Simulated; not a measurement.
A 14-atom cell of C3N4 built on β-Si3N4 (relaxed group P6_3/m) was relaxed with 3 functionals in a plane-wave code, cell and atoms free, the symmetry of the start kept (meshes: PBE 6×6×8, r2SCAN 6×6×10, PBEsol 6×6×10). No spin polarisation. The prototype was imposed, so other structures may be more stable.

The PBE result:
```
C N
1.0
     6.44771    0.00000    0.00000
    -3.22386    5.58388    0.00000
     0.00000    0.00000    2.42209
C N
6 8
Direct
  0.22667 0.82157 0.75000
  0.40510 0.22667 0.25000
  0.82157 0.59490 0.25000
  0.17843 0.40510 0.75000
  0.59490 0.77333 0.75000
  0.77333 0.17843 0.25000
  0.33333 0.66667 0.75000
  0.66667 0.33333 0.25000
  0.96659 0.67008 0.75000
  0.29651 0.96659 0.25000
  0.67008 0.70349 0.25000
  0.32992 0.29651 0.75000
  0.03341 0.32992 0.25000
  0.70349 0.03341 0.75000
```

It is hexagonal, P6_3/m (No. 176); a = 6.448 Å, c = 2.422 Å in the conventional setting, 6.23 Å³ an atom. C has 4 N at 1.46–1.47 Å; N has 3 C at 1.47 Å; N has 3 C at 1.46 Å.

Task: What lattice does PBEsol give?

Result: a = 6.411 Å, c = 2.407 Å; the volume differs by -1.8 % from PBE's. C is surrounded by 4 N at 1.45–1.46 Å; N is surrounded by 3 C at 1.46 Å; N is surrounded by 3 C at 1.45 Å.

Task: What lattice does r2SCAN give?

Result: a = 6.415 Å, c = 2.411 Å; the volume differs by -1.4 % from PBE's. C is surrounded by 4 N at 1.45–1.46 Å; N is surrounded by 3 C at 1.46 Å; N is surrounded by 3 C at 1.45 Å.

Task: Held at the r2SCAN cell, what mean stress does PBE find, and does its sign point to its own minimum?

Result: Yes. PBE +6.08 GPa, and its relaxed volume is +1.5 % from r2SCAN's. Compression counts positive, so a positive stress asks for a larger cell.

Wall time of the runs with 14 atoms in the input: PBE band structure, 8.3 s; r2SCAN relaxation, 14 s; PBE relaxation, 23 s; PBEsol relaxation, 27 s. They ran on one NVIDIA H100 GPU, with 2 threads of AMD EPYC 7R13 (Zen 3). Each time covers all that its run computed. The hosts were shared, so the times are rough. The program was a development build.
